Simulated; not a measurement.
An input:

```yaml
crystal:
  lattice:
    - [3.5579831475, 0.0, 0.0]
    - [-1.7789915738, 3.081303792, 0.0]
    - [0.0, 0.0, 11.6203729598]
  atoms:
    - { symbol: Bi, position: [0.0, 0.0, 0.0] }
    - { symbol: Bi, position: [0.0, 0.0, 0.5] }
    - { symbol: Bi, position: [0.3333333333, 0.6666666667, 0.25] }
    - { symbol: Bi, position: [0.6666666667, 0.3333333333, 0.75] }
hamiltonian:
  xc: rpbe
  pseudopotentials:
    kind: paw
    paw:
      Bi: "pseudopotentials/Bi.paw"
basis:
  ecutwfc: 420
  fft_grid_basis: typed
kpoints:
  mp_grid: { grid: [10, 10, 3], shift: [0, 0, 0] }
magnetization:
  spin_polarized: false
scf:
  occupations: { method: fermi_dirac, width: 0.1 }
relax:
  max_steps: 60
  f_tol: 0.01
  cell: {}
output:
  write_density: true
  write_potential: true
  elf: true
  volumetric_format: npy
```

Terminal output

```
Engine: dft, aarch64-unknown-linux-gnu
Pseudopotentials: kind: paw
Pseudopotential: Bi, paw, valence charge 15, recommended cutoff 420 eV (normal) 
Functional definition: RPBE
  parameter kappa = 0.804
  parameter beta = 0.06672455060314922
  exchange = rpbe_x(kappa = kappa, mu = beta*pi^2/3)
  correlation = pbe_c(beta = beta)
Crystal: 4 atoms, lattice volume = 127.397 Å³
Basis set: ecut = 420 eV, 2445 PW (Γ), exchange–correlation on 48×48×160 points (8 copies of the dense FFT grid, shifted against one another)
Bands: 36, of which v1, the nominal top of the filled ones, is band 30 counted from 1 (29 counted from 0)
Symmetry: 24 space group operations
Space group: P63/mmc (ITA 194), of the structure as read, at distance tolerance 5.0e-5 Å
k-points: 28 of 300
Non-local potential: Bi, projectors of the file, l = 0: 2, l = 1: 2, l = 2: 2, l = 3: 2
PAW form: soft (Blöchl's): semilocal exchange-correlation on the pseudo side does not see the compensation charge
PAW frozen core: Bi, regenerated for the run's functional, and the local potential with it (the file was generated under x = pbe(κ = 0.804, μ = 0.2195149727645171), c = pbe(β = 0.06672455060314922))
PAW one-centre angular grid: Bi, 590 points (default); XC on 64 Gauss nodes
Initial density: superposition of atomic densities (neutral atoms: chi_scale 0, normalization atom), corrected by the library's trained network
Initial wavefunctions: pseudopotential atomic-orbital guess
Functional: x = rpbe, c = pbe(β = 0.06672455060314922)
SCF iter   1: F=—  HF=-49647.804843 eV  |F-HF|=—  |Δ(HF+E_count)|=         —  Δρ=2.25e-3  dr2=4.81e-3  ethr=1.77e-3  ⟨swp⟩=7.0  Hψ=4386  notcnv=0
SCF iter   2: F=—  HF=-49647.802803 eV  |F-HF|=—  |Δ(HF+E_count)|=   2.04e-3  Δρ=9.86e-4  dr2=9.99e-4  ethr=8.02e-6  ⟨swp⟩=2.0  Hψ=2040  notcnv=0
SCF iter   3: F=—  HF=-49647.803014 eV  |F-HF|=—  |Δ(HF+E_count)|=   2.11e-4  Δρ=3.20e-4  dr2=1.09e-4  ethr=1.67e-6  ⟨swp⟩=3.0  Hψ=1872  notcnv=0
SCF iter   4: F=—  HF=-49647.803083 eV  |F-HF|=—  |Δ(HF+E_count)|=   6.94e-5  Δρ=7.28e-5  dr2=5.55e-6  ethr=1.81e-7  ⟨swp⟩=3.0  Hψ=2030  notcnv=0
SCF iter   5: F=—  HF=-49647.803074 eV  |F-HF|=—  |Δ(HF+E_count)|=   9.80e-6  Δρ=1.16e-5  dr2=2.18e-7  ethr=9.25e-9  ⟨swp⟩=2.0  Hψ=1828  notcnv=0
SCF iter   6: F=-49647.803074 eV  HF=-49647.803074 eV  |F-HF|=2.39e-9  |Δ(HF+E_count)|=   7.50e-8  Δρ=6.23e-6  dr2=3.27e-8  ethr=1.67e-10  ⟨swp⟩=9.1  Hψ=6610  notcnv=0
SCF 1 converged in 6 iterations: F = -49647.803074 eV  dr2 = 3.27e-8
relax step   1: F+E_penalty+E_count = -49647.80307365 eV  Δ(F+E_penalty+E_count) = +0.000e0 eV  max|allowed force component| = 3.701e-17 eV/Å  Δτ_max = 0.0000 Å  P = +1.124 GPa  Ω = 127.397 Å³  (6 SCF iters, dr2 threshold 1.00e-7 eV, accepted)
...
SCF converged after 5 iterations
Free energy (F): -49647.821292 eV
Harris-Foulkes:  -49647.821292 eV  (|F-HF|=0.00e0)
Internal energy: -49647.737285 eV  (E = F + TS)
E sigma→0 (E₀):  -49647.779289 eV
Entropy (-TS):   -0.084007 eV (-21.002 meV/atom)
Fermi energy:    11.196885 eV
--- Per-component energies (eV) ---
  E_band       = -365.876511
  E_kinetic    = 1204.306601
  E_local      = -5736.998105  (includes V_loc(G=0)·N_el)
  E_nonlocal   = 2239.525102
  E_hartree    = 1822.269680
  E_xc         = -605.152008
  E_vxc        = -575.063155  (∫ρ·V_xc dr)
  E_paw        = -42714.120098  (= ΣΔE_a)
  E_vpaw       = -1142.184420  (= ΣTr[D̂ρ^β])
  E_aug_tail   = -0.001629  (compensation charges beyond the density's cutoff)
  E_ewald      = -5857.798396
  E_core_change = 0.231567  (= ΣΔE_core)
  E_smearing   = -0.084007  (= −TS)
  E_closure    = 0.000000  (closes the sum)
  Σ components = -49647.821292   (vs F -49647.821292, Δ=0.00e0)
--- Forces (eV/Å), atoms counted from 1 ---
  atom   1  Bi    -0.00000000    -0.00000000     0.00000000
  atom   2  Bi    -0.00000000    -0.00000000     0.00000000
  atom   3  Bi    -0.00000000     0.00000000     0.00000000
  atom   4  Bi     0.00000000    -0.00000000     0.00000000
  max |Σ_I F_I| component: 9.25e-18 eV/Å
--- Stress (GPa, compression-positive) ---
       -0.014564       0.000000       0.000000
        0.000000      -0.014564       0.000000
        0.000000       0.000000      -0.023363
  P = ⅓ Tr σ = -0.0175 GPa (-0.175 kbar)
--- Band table (eV; the first three rows and the last of 28) ---
  k-point 0: bands = ["-11.9473", "-11.9439", "-11.9392", "-11.9392", "-11.9378", "-11.9378", "-11.9319", "-11.9319", "-11.9287", "-11.9276", "-11.9276", "-11.9270", "-11.8861", "-11.8861", "-11.8653", "-11.8653", "-11.8464", "-11.8464", "-11.8224", "-11.8224", "-2.0746", "-1.1440", "-1.1437", "0.3846", "6.1540", "9.9040", "9.9072", "14.6237", "14.6237", "15.2376", "15.2376", "15.2602", "15.2602", "15.5723", "15.9965", "15.9965"]
  k-point 1: bands = ["-11.9465", "-11.9448", "-11.9376", "-11.9376", "-11.9354", "-11.9354", "-11.9339", "-11.9339", "-11.9302", "-11.9302", "-11.9282", "-11.9274", "-11.8823", "-11.8823", "-11.8729", "-11.8729", "-11.8376", "-11.8376", "-11.8267", "-11.8267", "-1.9670", "-1.6495", "-0.5091", "0.1038", "6.6863", "8.0474", "12.0556", "14.2635", "14.7022", "14.7022", "14.9244", "14.9244", "15.6030", "15.6030", "15.8864", "15.8864"]
  k-point 2: bands = ["-11.9482", "-11.9437", "-11.9400", "-11.9394", "-11.9322", "-11.9283", "-11.9283", "-11.9252", "-11.9247", "-11.9211", "-11.9162", "-11.9148", "-11.8915", "-11.8887", "-11.8654", "-11.8652", "-11.8493", "-11.8472", "-11.8289", "-11.8218", "-1.9265", "-1.0036", "-1.0033", "0.4976", "6.3271", "9.9710", "9.9763", "13.1162", "13.9012", "13.9466", "14.1082", "14.7913", "14.9058", "14.9105", "15.4789", "15.9792"]
  k-point 27: bands = ["-11.9514", "-11.9488", "-11.9344", "-11.9212", "-11.9135", "-11.9021", "-11.8965", "-11.8950", "-11.8880", "-11.8852", "-11.8749", "-11.8641", "-11.8618", "-11.8574", "-11.8564", "-11.8559", "-11.8329", "-11.8250", "-11.8157", "-11.8151", "1.0662", "1.1750", "1.4283", "1.4980", "7.5057", "7.6258", "7.7213", "8.2548", "8.6835", "8.9214", "9.4988", "9.8246", "11.2088", "12.2106", "12.5184", "13.0445"]
--- Relaxed structure (4 steps of the walk, 4 accepted, 1 SCFs on fresh bases) ---
  F+E_penalty+E_count = -49647.82129214 eV   max|allowed force component| = 3.469e-17 eV/Å   (the final SCF, on the basis selected at the relaxed cell)
  cell:  # Å, volume = 130.4158 Å³
    - [3.555726387495127, 2.8849254423199293e-11, 0.0]
    - [-1.7778631937725475, 3.0793493804630256, 0.0]
    - [0.0, 0.0, 11.910858143118398]
  atoms:
    - { symbol: Bi, position: [2.713903253336967e-34, -1.067772132794065e-34, 2.7622893445415194e-36] }
    - { symbol: Bi, position: [2.8771408503463577e-34, -6.510805687883204e-35, 0.5000000000000001] }
    - { symbol: Bi, position: [0.3333333333333333, 0.6666666666666667, 0.25000000000000006] }
    - { symbol: Bi, position: [0.6666666666666667, 0.3333333333333333, 0.7500000000000001] }
```

Timing: the RPBE relaxation behind this (4 atoms in its input) took 14 s on 2 threads (processor not recorded). The program was a development build.
